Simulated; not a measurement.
LuAs, LuSb, LuBi: one prototype (rocksalt), with As, Sb, Bi on the same site. Each was relaxed with r2SCAN in a plane-wave code, and the gaps are read on those cells (d direct, i indirect). Calculated for a static, non-magnetic cell.

```csv
compound,a (Å),"gap, PBE (eV)","gap, r2SCAN (eV)"
LuAs,5.679,none (overlap 1.12),none (overlap 0.82)
LuSb,6.079,none (overlap 1.29),none (overlap 1.02)
LuBi,6.204,none (overlap 1.28),none (overlap 0.97)
```

From LuAs to LuSb, a changes by +0.400 Å. From LuSb to LuBi, a changes by +0.125 Å.

No spin-orbit coupling is included; it can move band edges with weight on the heavy atoms by tenths of an eV.

Where bands overlap the cell is a metal at that level, and these k meshes limit energies, forces and stress.

Timing: 12 timed runs behind this took 1.1 to 17 s of wall time each (median 6.6 s), on 2 to 4 threads of Arm Neoverse N1 or Arm Neoverse V2 (where recorded). Some shared hosts; development build.
